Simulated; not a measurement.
**What strain does to MoSSe (Janus 2H monolayer)**

MoSSe as a Janus 2H monolayer, relaxed with r2SCAN in a PAW code. In-plane lattice: a = 3.250 Å, b = 3.250 Å, γ = 120.0°; thickness between the outer nuclei 3.21 Å. Mo is surrounded by 3 S at 2.41 Å and 3 Se at 2.52 Å; S is surrounded by 3 Mo at 2.41 Å; Se is surrounded by 3 Mo at 2.52 Å.

The axes x, y and z are those of this cell:
```yaml
crystal:
  lattice:
    - [3.25012, 0.00000, 0.00000]
    - [-1.62506, 2.81469, 0.00000]
    - [0.00000, 0.00000, 30.77512]
  atoms:
    - { symbol: Mo, position: [0.33333, 0.66667, 0.29426] }
    - { symbol: S, position: [0.66667, 0.33333, 0.34363] }
    - { symbol: Se, position: [0.66667, 0.33333, 0.23944] }
```
Two periodic directions, a and b.

Unstrained: The PBE gap is indirect, 1.499 eV (Γ to K), below the direct gap of 1.552 eV at K. r2SCAN gives an indirect gap of 1.575 eV, from Γ to K; the least direct gap is 1.647 eV at K. With HSE06 the gap is 1.997 eV and direct, at K. Meshes: PBE 12×12×1, r2SCAN 12×12×1, HSE06 6×6×1. Strains are changes of length per length, and xy shears are angles. After each strain the atoms were relaxed again with r2SCAN within the symmetry that the strain leaves, so tilts or polar shifts that break it weren't tested; points keep the names that they have in the unstrained zone. Simulation only: spin-unpolarised, and no claim that this is the phase found in nature.

Changes of the least gap in eV (an overlap counts as a negative gap):

| strain | area change (%) | space group | PBE | r2SCAN | HSE06 | energy rise, r2SCAN (meV/atom) |
| --- | --- | --- | --- | --- | --- | --- |
| xy shear, engineering strain (angle) +3.0 % | 0.0 | – | -0.001 | 0.000 | – | 4.1 |
| in-plane biaxial -1.0 % | -2.0 | – | +0.160 | +0.186 | +0.133 | 3.1 |
| uniaxial -2.0 % along y | -2.0 | – | +0.157 | +0.182 | +0.130 | 5.1 |

Xy shear, engineering strain (angle) +3.0 %. r2SCAN: the gap goes from 1.575 to 1.575 eV (0.000 eV); the edges go from Γ → K to Γ → (1/3, 0.323, 0); with r2SCAN the top three valence levels at Γ, grouped 1+2 from the top over 1395 meV, become 1+1+1 over 1492 meV. Stress change with r2SCAN, compression positive: xx +0.04, yy +0.12, xy -1.45 N/m.

In-plane biaxial -1.0 %. PBE: the gap goes from 1.499 to 1.659 eV (+0.160 eV); it turns from indirect (Γ → K) to direct (K). r2SCAN: the gap goes from 1.575 to 1.761 eV (+0.186 eV); it turns from indirect (Γ → K) to direct (K). HSE06: the gap goes from 1.997 to 2.130 eV (+0.133 eV). Stress change with r2SCAN, compression positive: xx +1.67, yy +1.67 N/m. For HSE06, dE_g/d ln A = -6.6 eV over this step.

Uniaxial -2.0 % along y, other directions held. r2SCAN: the gap goes from 1.575 to 1.757 eV (+0.182 eV); it turns from indirect (Γ → K) to direct ((0.339, 0.331, 0)). HSE06: the gap goes from 1.997 to 2.127 eV (+0.130 eV); the edges go from K to (0.339, 0.331, 0). Stress change with r2SCAN, compression positive: xx +0.67, yy +2.74 N/m.

The runs are scalar-relativistic, without spin-orbit coupling.

Where an edge lies off the special points, it is a point of the mesh or the k point where a search put PBE's edge or least direct gap, reused for the other functionals, whose own edges may lie a little apart.

Coordinates of k points refer to the reciprocal vectors of the primitive cell of the runs.

The meshes of the hybrids are coarse, so their gaps aren't converged to the digits shown.

The splittings at Γ are without spin-orbit coupling, which regroups them where it is of like size or larger.

Wall-clock times with 3 atoms in the input: PBE single point (4 runs), 7.7 to 22 s each; r2SCAN single point (4 runs), 16 to 46 s each; HSE06 single point (3 runs), 2.7 to 6 min each. They ran on 4 threads of AMD EPYC (Zen 3). Launch command: `dft run input.yaml --threads 4 --pin off --max-ram 5529MiB --backend cpu --events-out ev --progress --plain --runs-dir out`. This isn't a like-for-like benchmark. The hosts were shared, so the times are rough. The program was a development build.
